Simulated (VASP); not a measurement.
Input of a VASP 6.6.1 run:

The input INCAR:

```
ALGO     = Fast           # electronic algorithm
EDIFF    = 1E-6           # SCF threshold, eV
ENCUT    = 520            # plane-wave cutoff, eV
ISIF     = 2              # what is computed and relaxed
ISMEAR   = 0              # smearing method
LASPH    = T              # aspherical terms in the spheres
LCHARG   = T              # write CHGCAR
LELF     = T              # ELF
LREAL    = F              # projectors in reciprocal space
LVACPOTAV= T            
LVHAR    = T            
LWAVE    = F              # write WAVECAR
NELM     = 60             # most SCF steps
PREC     = Accurate       # precision mode
SIGMA    = 0.01           # smearing width, eV
```

The input KPOINTS:

```
k-points
0
Gamma
  1 1 1
```

File POSCAR:

```
BH3
1.0
   11.0000000000      0.0000000000      0.0000000000
    0.0000000000     11.0000000000      0.0000000000
    0.0000000000      0.0000000000     11.0000000000
B H
1 3
Direct
    0.4880000000      0.5199409100      0.5052681800
    0.5760272700      0.5560136400      0.5574409100
    0.4616272700      0.4147863600      0.5096409100
    0.4263363600      0.5890318200      0.4487409100
```

Potentials or basis: VASP PAW LDA potentials, release 64 (B, H).

The run is started by

```console
$ cat potpaw_LDA.64/B/POTCAR potpaw_LDA.64/H/POTCAR > POTCAR
$ mpirun -np 1 vasp_gam > vasp.out
```

**Question.** Predict the gap between the frontier levels.

**Answer.** 5.10 eV.

**Question.** Estimate the largest force.

**Answer.** 0.184 eV/Å.

Forces on the atoms (eV/Å):
```
B    0.000 -0.001  0.001
H    0.148  0.061  0.088
H   -0.044 -0.177  0.007
H   -0.104  0.117 -0.096
```

The LDA single point behind this (4 atoms in its input) took 50 s (wall time) on one MPI rank of Intel Xeon Platinum 8488C (Sapphire Rapids). The host was shared with other jobs.
